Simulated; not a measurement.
Runs of the program on GaAs. Symmetry: Amm2, No. 38, orthorhombic system. The conventional cell has a = 5.456 Å, b = 4.909 Å, c = 4.154 Å, α = 90.00°, β = 90.00°, γ = 90.00°. Ga (site symmetry mm2) is surrounded by 1 As at 1.84 Å. As (site symmetry mm2) has 1 Ga at 1.84 Å as nearest neighbours. The cell was built by a generator and needn't be a form met in nature.

| task | level | cell | cutoff (eV) | points for each segment of the path | gap on the mesh (eV) | pressure (GPa) | relaxed volume (Å³/atom) | largest force (eV/Å) |
| --- | --- | --- | --- | --- | --- | --- | --- | --- |
| single point | PBEsol0 | as given | 420 | - | none | 33.2 | - | 12.47 |
| relaxation of cell and atoms | HSE03 | relaxed | 420 | - | none | 0.0 | 19.67 | - |
| single point | r2SCAN0 | as given | 500 | - | none | 34.3 | - | 12.58 |
| relaxation of cell and atoms | PBEsol0 | relaxed | 420 | - | none | 0.0 | (a) | - |
| band structure | HSE03 | as given | 420 | 4 | none | 36.1 | - | 12.62 |

Alike in all rows: potentials or basis built-in PAW; no spin polarisation; k mesh 3 × 4 × 4; smearing fermi-dirac 0.05 eV; the mesh is coarse, so values aren't converged.

**Question.** Estimate the missing entries.

**Answer.** (a) 18.84.

Caveats: all runs use coarse meshes; the PAW data sets come from PBE, with cores solved anew for the run's functional, which leaves a small shift of forces and pressure; the pressure on the cell as given is tens of GPa (some runs); forces of over 1 eV/Å show positions far from the minimum, so gaps and moduli don't describe the material at rest (some runs); the thresholds are loose for stress (some runs); the volume moved by over 15 % (some runs); the plane-wave basis is chosen anew once the cell has moved, so the energies of steps on either side of that aren't comparable (some runs).

A k mesh can miss the band edges, and the runs leave out spin-orbit coupling on As, Ga.

A gap of «none» marks a metal or a gap under the smearing width.

Wall time of the runs with 2 atoms in the input: r2SCAN0 single point, 8.1 s on one NVIDIA H100 GPU, with 2 threads; PBEsol0 single point, 15 s on 2 threads; HSE03 band structure, 24 s on one NVIDIA H100 GPU, with 2 threads; PBEsol0 cell relaxation, 4.6 min on one NVIDIA H100 GPU, with 2 threads; HSE03 cell relaxation, 9.3 min on 2 threads. They ran on 2 threads of various AMD EPYC, Arm Neoverse and Intel Xeon processors, plus one NVIDIA H100 GPU for 3 of the runs. The times give a sense of scale, and aren't a controlled comparison. The hosts were shared, and the program was a development build.
